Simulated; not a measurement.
Theory: DFT PBE, scalar-relativistic, plane waves, PAW. All cells share a 420 eV cutoff and Γ-centred k meshes spaced at most about 0.3 Å⁻¹ (2π included). No spin polarisation.

Each guess is relaxed in cell and atoms at zero pressure, on a coarse mesh first where it starts far from rest and then on a converged one. The steps can't lower the symmetry of the start, but it can rise. Energies are static (0 K, no zero-point motion).

Two unrelaxed guesses for Sn₃SeS₂:

A.

```xyz
6
Lattice="-2.1112 2.1112 8.9570 2.1112 -2.1112 8.9570 2.1112 2.1112 -8.9570" Properties=species:S:1:pos:R:3 pbc="T T T"
Sn    0.0000    0.0000    0.0000
Sn    0.0000    0.0000   11.9427
Sn    0.0000    0.0000    5.9713
Se    0.0000    0.0000    8.9570
S     0.0000    0.0000   14.9282
S     0.0000    0.0000    2.9857
```

B.

```xyz
12
Lattice="2.1216 -5.8717 0.0000 2.1216 5.8717 0.0000 0.0000 0.0000 12.8186" Properties=species:S:1:pos:R:3 pbc="T T T"
Sn    2.1216    1.4092    7.4775
Sn    2.1216    1.4092   11.7504
Sn    2.1216    1.4092    3.2046
Sn    2.1216   -1.4092    9.6139
Sn    2.1216   -1.4092    1.0682
Sn    2.1216   -1.4092    5.3411
Se    2.1216    4.0985    3.2046
Se    2.1216   -4.0985    9.6139
S     2.1216    4.0985    7.4775
S     2.1216    4.0985   11.7504
S     2.1216   -4.0985    1.0682
S     2.1216   -4.0985    5.3411
```

**Question.** Where do they end, and which end is lower?

**Answer.** B ends lower, by 22 meV/atom. A: I4/mmm at 26.6 Å³/atom → I4/mmm at 26.0 Å³/atom; B: Cmcm at 26.6 Å³/atom → Cmcm at 26.0 Å³/atom. Counting S or Se atoms around Sn (for each partner element, those within 1.25 times its shortest distance or 1.15 times the sum of covalent radii, where it is the nearest in units of that sum or under 1.3; a plus sign parts groups by distance over the sum of covalent radii; a slash parts the counts of unlike sites), the end of A has Sn 6 and the end of B has Sn 1+4/5. End of A. Conventional cell: a = 4.191 Å, c = 17.760 Å. Around Sn on a site of symmetry 4mm lie 5 S at 2.88–2.96 Å and 1 Se at 3.03 Å; Se has 6 Sn at 2.96–3.03 Å; S is surrounded by 6 Sn at 2.88–2.97 Å; 1 more site not described. End of B. Conventional cell: a = 4.174 Å, b = 11.926 Å, c = 12.551 Å. Sn on a site of symmetry m is surrounded by 1 S at 2.60 Å, 2 S at 2.93 Å and 2 Se at 3.02 Å; around Se lie 1 Sn at 2.74 Å and 4 Sn at 3.02 Å; around S lie 1 Sn at 2.60 Å and 4 Sn at 2.93–2.95 Å; 1 more site not described.

Cells without such a test can be saddle points. Shaken at random and relaxed again, the end of B came back. Neither end is the lowest form computed: that has space group P2_1 (No. 4) and lies 9 meV/atom below the better end. No dispersion correction is applied, so the spacing and binding between layers, chains or molecules are poorly described (Cmcm), and this can change margins and order among such cells. Some structure types and database cells were kept out of the candidates from the start, so a known form may be missing.
